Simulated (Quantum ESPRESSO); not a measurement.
A run of Quantum ESPRESSO 7.5:

The input pw.in:

```
&CONTROL
  calculation = 'scf'
  prefix = 'pwscf'
  outdir = './tmp'
  pseudo_dir = './pseudo'
  tprnfor = .true.
  disk_io = 'low'
/
&SYSTEM
  ibrav = 0
  nat = 2
  ntyp = 2
  ecutwfc = 50
  ecutrho = 300
  nbnd = 19
  occupations = 'smearing'
  smearing = 'gaussian'
  degauss = 0.00367493
  nosym = .true.
/
&ELECTRONS
  conv_thr = 8d-08
  electron_maxstep = 120
  mixing_beta = 0.3
  mixing_ndim = 12
  startingpot = 'file'
  mixing_fixed_ns = 8
/
ATOMIC_SPECIES
Pr   140.9077 Pr.GGA_PBE-JTH.UPF
S     32.0600 S.GGA_PBE-JTH.UPF
CELL_PARAMETERS angstrom
   3.4034008100    0.0000000000    0.0000000000
   0.0000000000    3.4034008100    0.0000000000
   0.0000000000    0.0000000000    3.4034008100
ATOMIC_POSITIONS crystal
Pr     0.0000000000    0.0000000000    0.0000000000
S      0.5000000000    0.5000000000    0.5000000000
K_POINTS automatic
6 6 6 0 0 0
HUBBARD {ortho-atomic}
U Pr-4f 4.0
```

The input pp_density.in:

```
&INPUTPP
  prefix = 'pwscf'
  outdir = './tmp'
  filplot = 'density.dat'
  plot_num = 0
/
&PLOT
  nfile = 1
  filepp(1) = 'density.dat'
  iflag = 3
  output_format = 6
  fileout = 'density.cube'
/
```

pp_potential.in

```
&INPUTPP
  prefix = 'pwscf'
  outdir = './tmp'
  filplot = 'potential.dat'
  plot_num = 11
/
&PLOT
  nfile = 1
  filepp(1) = 'potential.dat'
  iflag = 3
  output_format = 6
  fileout = 'potential.cube'
/
```

The input start.in:

```
&CONTROL
  calculation = 'scf'
  prefix = 'pwscf'
  outdir = './tmp'
  pseudo_dir = './pseudo'
  disk_io = 'nowf'
/
&SYSTEM
  ibrav = 0
  nat = 2
  ntyp = 2
  ecutwfc = 50
  ecutrho = 300
  nbnd = 19
  occupations = 'smearing'
  smearing = 'gaussian'
  degauss = 0.00367493
  nosym = .true.
/
&ELECTRONS
  conv_thr = 8d-08
  electron_maxstep = 1
  mixing_beta = 0.3
  mixing_ndim = 12
  scf_must_converge = .false.
/
ATOMIC_SPECIES
Pr   140.9077 Pr.GGA_PBE-JTH.UPF
S     32.0600 S.GGA_PBE-JTH.UPF
CELL_PARAMETERS angstrom
   3.4034008100    0.0000000000    0.0000000000
   0.0000000000    3.4034008100    0.0000000000
   0.0000000000    0.0000000000    3.4034008100
ATOMIC_POSITIONS crystal
Pr     0.0000000000    0.0000000000    0.0000000000
S      0.5000000000    0.5000000000    0.5000000000
K_POINTS automatic
6 6 6 0 0 0
HUBBARD {ortho-atomic}
U Pr-4f 4.0
```

File occup.txt:

```
 0.0055  0.0465  0.0042  0.0088  0.0253 -0.0504  0.0072
 0.0465  0.3917  0.0353  0.0739  0.2134 -0.4245  0.0608
 0.0042  0.0353  0.0032  0.0067  0.0192 -0.0383  0.0055
 0.0088  0.0739  0.0067  0.0140  0.0403 -0.0801  0.0115
 0.0253  0.2134  0.0192  0.0403  0.1162 -0.2312  0.0331
-0.0504 -0.4245 -0.0383 -0.0801 -0.2312  0.4600 -0.0658
 0.0072  0.0608  0.0055  0.0115  0.0331 -0.0658  0.0094
 0.0000  0.0000  0.0000  0.0000  0.0000  0.0000  0.0000
 0.0000  0.0000  0.0000  0.0000  0.0000  0.0000  0.0000
 0.0000  0.0000  0.0000  0.0000  0.0000  0.0000  0.0000
 0.0000  0.0000  0.0000  0.0000  0.0000  0.0000  0.0000
 0.0000  0.0000  0.0000  0.0000  0.0000  0.0000  0.0000
 0.0000  0.0000  0.0000  0.0000  0.0000  0.0000  0.0000
 0.0000  0.0000  0.0000  0.0000  0.0000  0.0000  0.0000
```

Potentials or basis: JTH 2.0 PBE.

Run with:

```console
$ OMP_NUM_THREADS=1 pw.x -in start.in > start.out
$ cp occup.txt tmp/pwscf.save/occup.txt
$ OMP_NUM_THREADS=1 pw.x -in pw.in > pw.out
$ OMP_NUM_THREADS=1 pp.x -in pp_density.in > pp_density.out
$ OMP_NUM_THREADS=1 pp.x -in pp_potential.in > pp_potential.out
```

Hardware: 1 thread of Arm Neoverse V1, with other jobs on the host.

How long does it take, and how much memory?

Wall time 11 min on 1 thread of Arm Neoverse V1 (shared host), peak memory 0.33 GiB. Counts: scf iterations 121, k pools 1, bands 19, k points 112, g dense 23439.
